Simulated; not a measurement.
Here is an unrelaxed guess for Ta₂O.

Only a and b repeat, and vacuum parts the sheet from its images along c.

```yaml
crystal:
  periodic: [true, true, false]
  lattice:
    - [2.91599, 0.00000, 0.00000]
    - [-1.45799, 2.52532, 0.00000]
    - [0.00000, 0.00000, 17.00000]
  atoms:
    - { symbol: Ta, position: [0.00000, 0.00000, 0.57968] }
    - { symbol: Ta, position: [0.00000, 0.00000, 0.42032] }
    - { symbol: O, position: [0.66667, 0.33333, 0.50000] }
```

These are results of DFT PBE, scalar-relativistic, plane waves, PAW, not measurements. Cutoff 420 eV; k points 6×6×1 on the computed 3-atom cell (Γ-centred); Gaussian smearing, width 0.10 eV; no spin polarisation.

The zero of energy is the elements' standard structures at the same level (O₂ as a molecule); no fitted shifts are applied.

Q: How far from equilibrium is it?

A: The largest force is 3.38 eV/Å, and the energy is +0.14 eV/atom against the elements. The shortest distance is 2.16 Å.

Q: Is it a good guess?

A: A rough one: relaxing gains about 0.23 eV/atom (the start's value is from the coarse mesh, so the gain is rough) in 9 ionic steps and ends at −0.09 eV/atom on the finer mesh. The symmetry stays p-6m2 (No. 78). The area per atom shrinks by 3.9 %, from 2.5 to 2.4 Å². The shortest distance goes from 2.16 Å (Ta–O) to 2.28 Å (Ta–O). In-plane cell: a = 2.858 Å, b = 2.858 Å, γ = 120.0°, thickness 3.15 Å between the outermost nuclei. Ta at height 3.15 Å has 3 O at 2.28 Å; O at height 1.58 Å has 6 Ta at 2.28 Å.

The last run used an 18×18×1 mesh for its 3-atom cell and Gaussian smearing of 0.10 eV. Spin–orbit coupling, which can matter for Ta, is left out. The relaxation can't lower the symmetry of the start, and the grade says only how near the guess is to its own end. Symmetry constrained the relaxation, so the result can be a saddle point.

Wall times with 3 atoms in the input, where recorded: PBE single point (3 runs), 1.9 to 8.1 s each; PBE cell relaxation (2 runs), 11 to 44 s each. They ran on one thread of Intel Xeon 6975P-C (Granite Rapids). Launch command: `dft run input.yaml --threads 1 --pin off --max-ram 2048MiB --backend cpu --events-out ev --progress --plain --runs-dir out`. Each time covers all that its run computed. The hosts were shared, so the times are rough. The program was a development build.
